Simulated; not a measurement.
All numbers below come from DFT PBE, scalar-relativistic, plane waves, PAW. Cutoff 420 eV, Γ-centred meshes of about 0.25 Å⁻¹ or finer for metals and 0.3 Å⁻¹ for insulators (2π included), Gaussian smearing. No spin polarisation.

A search over trial structures of Cs4La3B gave this relaxed cell.

```
CELL_PARAMETERS angstrom
6.16097 0.00000 0.00000
-3.08049 5.33556 0.00000
0.00000 0.00000 20.38435
ATOMIC_POSITIONS crystal
Cs 0.33333 0.66667 0.19759
Cs 0.66667 0.33333 0.80241
Cs 0.33333 0.66667 0.59983
Cs 0.66667 0.33333 0.40017
La 0.50000 0.00000 0.00000
La 0.00000 0.50000 0.00000
La 0.50000 0.50000 0.00000
B 0.00000 0.00000 0.00000
```

Wave vectors count in units of this cell's reciprocal vectors.

Problem. Is this structure dynamically stable, and if not, what does it turn into?

Solution. No. The phonons at Γ go imaginary, to 139i cm⁻¹ at q = (0.00, 0.00, 0.00). (Phonon run: 6×6×2 k mesh, Gaussian smearing of 0.10 eV.) With atoms moved at random and symmetry off, it falls by 342 meV/atom into Cm (No. 8). Conventional cell: a = 8.912 Å, b = 5.144 Å, c = 23.458 Å, β = 90.1°. Cs on its first site has 3 La at 4.59 Å, 9 Cs at 5.14–5.44 Å and 1 La at 5.79 Å; Cs on its second site has 1 B at 3.48 Å, 6 La at 4.73–4.74 Å, 6 Cs at 5.14 Å and 3 Cs at 5.61–5.65 Å; La on its first site has 3 La at 2.97 Å, 3 B at 2.98 Å, 3 La at 3.75 Å, 3 Cs at 4.73–4.74 Å, 6 La at 5.14 Å and 1 Cs at 5.79 Å; around B lie 1 La at 2.49 Å, 6 La at 2.98 Å and 1 Cs at 3.48 Å; 4 more sites not described.

```cif
data_structure
_symmetry_space_group_name_H-M 'Cm'
_symmetry_Int_Tables_number 8
_cell_length_a 8.9116
_cell_length_b 5.1442
_cell_length_c 23.4584
_cell_angle_alpha 90.000
_cell_angle_beta 90.134
_cell_angle_gamma 90.000
_cell_volume 1075.41
loop_
_atom_site_label
_atom_site_type_symbol
_atom_site_symmetry_multiplicity
_atom_site_Wyckoff_symbol
_atom_site_fract_x
_atom_site_fract_y
_atom_site_fract_z
_atom_site_occupancy
Cs1 Cs 2 a 0.00172 0.50000 0.21445 1
Cs2 Cs 2 a 0.33277 0.50000 0.81075 1
Cs3 Cs 2 a 0.00460 0.50000 0.60640 1
Cs4 Cs 2 a 0.33834 0.50000 0.40842 1
La1 La 2 a 0.49974 0.00000 0.96784 1
La2 La 2 a 0.16643 0.00000 0.96807 1
La3 La 2 a 0.33367 0.50000 0.06515 1
B1 B 2 a 0.33303 0.50000 0.95891 1
```

Phonons of metals hang on the k mesh and the smearing.

Wall time of the runs, where recorded: PBE cell relaxation (2 runs, 8 atoms), 88 s to 9.9 min each on 1 to 4 threads; PBE phonon run, 10 min on 3 threads. They ran on Arm Neoverse V1. Launch command of the longest: `dft run input.yaml --threads 3 --pin off --max-ram 7680MiB --backend cpu --events-out ev --progress --plain --runs-dir out`. The times give a sense of scale, and aren't a controlled comparison. The hosts were shared with other jobs. The program was a development build.
